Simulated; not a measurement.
This run works on a proposed trial structure, not on a known crystal.

Input and command of a plane-wave DFT calculation:

```yaml
crystal:
  lattice:
    - [5.5016290547, 0.0, 0.0]
    - [0.0, 6.6390044575, 0.0]
    - [0.0, 0.0, 5.2213635872]
  atoms:
    - { symbol: Be, position: [0.4380629746, 0.6245849013, 0.503211086] }
    - { symbol: Be, position: [0.9380629746, 0.8754150987, 0.503211086] }
    - { symbol: Be, position: [0.5619370254, 0.3754150987, 0.003211086] }
    - { symbol: Be, position: [0.0619370254, 0.1245849013, 0.003211086] }
    - { symbol: Cd, position: [0.9053172514, 0.3780251087, 0.4957379895] }
    - { symbol: Cd, position: [0.5946827486, 0.8780251087, 0.9957379895] }
    - { symbol: Cd, position: [0.4053172514, 0.1219748913, 0.4957379895] }
    - { symbol: Cd, position: [0.0946827486, 0.6219748913, 0.9957379895] }
    - { symbol: O, position: [0.1265247019, 0.6705488393, 0.4337303877] }
    - { symbol: O, position: [0.530608426, 0.4237018193, 0.3253205368] }
    - { symbol: O, position: [0.6265247019, 0.8294511607, 0.4337303877] }
    - { symbol: O, position: [0.030608426, 0.0762981807, 0.3253205368] }
    - { symbol: O, position: [0.8734752981, 0.3294511607, 0.9337303877] }
    - { symbol: O, position: [0.469391574, 0.5762981807, 0.8253205368] }
    - { symbol: O, position: [0.3734752981, 0.1705488393, 0.9337303877] }
    - { symbol: O, position: [0.969391574, 0.9237018193, 0.8253205368] }
basis:
  ecutwfc: 420
kpoints:
  mp_grid: { grid: [6, 4, 6] }
hamiltonian:
  xc: pbe
scf:
  occupations: { method: gaussian, width: 0.02 }
output:
  forces: true
  stress: true
  eigenvalues: true
  write_density: true
  write_potential: true
  elf: true
  volumetric_format: npy
relax:
  adjacent_minimum: "off"
  f_tol: 0.01
  max_steps: 30
  cell: { stress_tol: 0.1, fix: [volume] }
```

```bash
dft run input.yaml --threads 1 --pin off --max-ram 2560MiB --backend cpu --events-out ev --progress --plain --runs-dir out
```

Processor: Intel(R) Xeon(R) Processor @ 2.70GHz, 1 thread, on a host shared with other jobs.

Question: Estimate time, memory and problem size.

Answer: About 7.1 min, peak memory 0.82 GiB. It solves 84 bands at 48 k points (after reduction by symmetry) with about 3741 plane waves, in 36 SCF iterations over 6 ionic steps.
